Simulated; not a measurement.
Input

```yaml
crystal:
  lattice:
    - [0.0, 3.9600461529, 3.9600461529]
    - [3.9600461529, 0.0, 3.9600461529]
    - [3.9600461529, 3.9600461529, 0.0]
  atoms:
    - { symbol: Na, position: [0.125, 0.125, 0.125] }
    - { symbol: Na, position: [0.875, 0.875, 0.875] }
hamiltonian:
  xc: blyp
  pseudopotentials:
    kind: paw
    paw:
      Na: "pseudopotentials/Na.paw"
basis:
  ecutwfc: 420
  fft_grid_basis: typed
kpoints:
  mp_grid: { grid: [8, 8, 8], shift: [0, 0, 0] }
magnetization:
  spin_polarized: false
scf:
  occupations: { method: fermi_dirac, width: 0.1 }
  lower_state_search: "off"
output:
  stress: true
```

Output

```
Engine: dft, x86_64-unknown-linux-gnu
Pseudopotentials: kind: paw
Pseudopotential: Na, paw, valence charge 9, recommended cutoff 420 eV (normal) 
Functional definition: BLYP
  parameter beta = 0.0042
  parameter a = 0.04918
  parameter b = 0.132
  parameter c = 0.2533
  parameter d = 0.349
  exchange = b88_x(beta = beta)
  correlation = lyp_c(a = a, b = b, c = c, d = d)
Crystal: 2 atoms, lattice volume = 124.203 Å³
Basis set: ecut = 420 eV, 2421 PW (Γ), exchange–correlation on 80×80×80 points (8 copies of the dense FFT grid, shifted against one another)
Bands: 13, of which v1, the nominal top of the filled ones, is band 9 counted from 1 (8 counted from 0)
Symmetry: 48 space group operations
Space group: Fd-3m (ITA 227), of the structure as read, at distance tolerance 5.0e-5 Å
k-points: 29 of 512
Non-local potential: Na, projectors of the file, l = 0: 3, l = 1: 2, l = 2: 1
PAW form: soft (Blöchl's): semilocal exchange-correlation on the pseudo side does not see the compensation charge
PAW frozen core: Na, regenerated for the run's functional, and the local potential with it (the file was generated under x = pbe(κ = 0.804, μ = 0.2195149727645171), c = pbe(β = 0.06672455060314922))
PAW one-centre angular grid: Na, 110 points (default); XC on 96 Gauss nodes
Initial density: superposition of atomic densities (neutral atoms: chi_scale 0, normalization atom), corrected by the library's trained network
Initial wavefunctions: pseudopotential atomic-orbital guess
Functional: x = b88, c = lyp
SCF iter   1: F=—  HF=-2978.295770 eV  |F-HF|=—  |Δ(HF+E_count)|=         —  Δρ=2.50e-3  dr2=3.20e-2  ethr=1.77e-3  ⟨swp⟩=4.3  Hψ=1894  notcnv=0
SCF iter   2: F=—  HF=-2978.296717 eV  |F-HF|=—  |Δ(HF+E_count)|=   9.47e-4  Δρ=2.05e-3  dr2=2.24e-2  ethr=1.78e-4  ⟨swp⟩=1.0  Hψ=609  notcnv=0
SCF iter   3: F=—  HF=-2978.299047 eV  |F-HF|=—  |Δ(HF+E_count)|=   2.33e-3  Δρ=1.22e-3  dr2=8.30e-3  ethr=1.24e-4  ⟨swp⟩=1.0  Hψ=377  notcnv=0
SCF iter   4: F=—  HF=-2978.300901 eV  |F-HF|=—  |Δ(HF+E_count)|=   1.85e-3  Δρ=5.20e-4  dr2=3.01e-4  ethr=4.61e-5  ⟨swp⟩=2.0  Hψ=456  notcnv=0
SCF iter   5: F=—  HF=-2978.302255 eV  |F-HF|=—  |Δ(HF+E_count)|=   1.35e-3  Δρ=2.39e-4  dr2=4.30e-5  ethr=1.67e-6  ⟨swp⟩=2.0  Hψ=595  notcnv=0
SCF iter   6: F=—  HF=-2978.302351 eV  |F-HF|=—  |Δ(HF+E_count)|=   9.58e-5  Δρ=5.47e-5  dr2=5.10e-6  ethr=2.39e-7  ⟨swp⟩=2.0  Hψ=653  notcnv=0
SCF iter   7: F=—  HF=-2978.302388 eV  |F-HF|=—  |Δ(HF+E_count)|=   3.77e-5  Δρ=9.58e-6  dr2=1.85e-7  ethr=2.83e-8  ⟨swp⟩=3.0  Hψ=678  notcnv=0
SCF iter   8: F=-2978.302391 eV  HF=-2978.302391 eV  |F-HF|=8.37e-8  |Δ(HF+E_count)|=   2.19e-6  Δρ=1.76e-6  dr2=4.57e-9  ethr=5.56e-10  ⟨swp⟩=4.8  Hψ=1098  notcnv=0
SCF 1 converged in 8 iterations: F = -2978.302391 eV  dr2 = 4.57e-9
SCF converged after 8 iterations
Free energy (F): -2978.302391 eV
Harris-Foulkes:  -2978.302391 eV  (|F-HF|=8.37e-8)
Internal energy: -2978.271551 eV  (E = F + TS)
E sigma→0 (E₀):  -2978.286971 eV
Entropy (-TS):   -0.030839 eV (-15.420 meV/atom)
Fermi energy:    0.381740 eV
--- Per-component energies (eV) ---
  E_band       = -516.672074
  E_kinetic    = 239.498868
  E_local      = -3279.156994  (includes V_loc(G=0)·N_el)
  E_nonlocal   = 226.655749
  E_hartree    = 1236.480258
  E_xc         = -74.952582
  E_vxc        = -96.287961  (∫ρ·V_xc dr)
  E_paw        = -533.502154  (= ΣΔE_a)
  E_vpaw       = -80.342499  (= ΣTr[D̂ρ^β])
  E_aug_tail   = -0.000039  (compensation charges beyond the density's cutoff)
  E_ewald      = -793.299662
  E_core_change = 0.005006  (= ΣΔE_core)
  E_smearing   = -0.030839  (= −TS)
  E_closure    = -0.000000  (closes the sum)
  Σ components = -2978.302391   (vs F -2978.302391, Δ=0.00e0)
--- Stress (GPa, compression-positive) ---
        0.047145       0.000000      -0.000000
       -0.000000       0.047145       0.000000
       -0.000000       0.000000       0.047145
  P = ⅓ Tr σ = 0.0471 GPa (0.471 kbar)
```

The BLYP equation of state behind this (2 atoms in its input) needed 1.4 s (wall time) on 2 threads of Intel Xeon Platinum 8375C (Ice Lake). The host was shared, so the time is rough. The program was a development build.
